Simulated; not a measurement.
Relaxing copper (simple cubic)

Method: DFT, PBE, plane waves (420 eV) with PAW, scalar-relativistic.

k-point mesh 13×13×13, Fermi-Dirac smearing 0.1 eV, no spin polarisation. Cell and atoms relax.

Starting structure:

```yaml
crystal:
  lattice:
    - [2.3364585681, 0.0, 0.0]
    - [0.0, 2.3364585681, 0.0]
    - [0.0, 0.0, 2.3364585681]
  atoms:
    - { symbol: Cu, position: [0.0, 0.0, 0.0] }
hamiltonian:
  xc: pbe
  pseudopotentials:
    kind: paw
    paw:
      Cu: "pseudopotentials/Cu.paw"
basis:
  ecutwfc: 420
  fft_grid_basis: typed
kpoints:
  mp_grid: { grid: [13, 13, 13], shift: [0, 0, 0] }
magnetization:
  spin_polarized: false
scf:
  occupations: { method: fermi_dirac, width: 0.1 }
relax:
  max_steps: 60
  f_tol: 0.01
  cell: {}
```

Task: What cell does the relaxation end in?

Result: Pm-3m with a = 2.407 Å; 13.94 Å³ per atom against 12.75 at the start (9.3 %).

Task: How much energy does the relaxation gain?

Result: 38.3 meV per atom.

Cost: the PBE relaxation behind this needed 9.4 s of wall time on one thread (processor not recorded). The program was a development build.
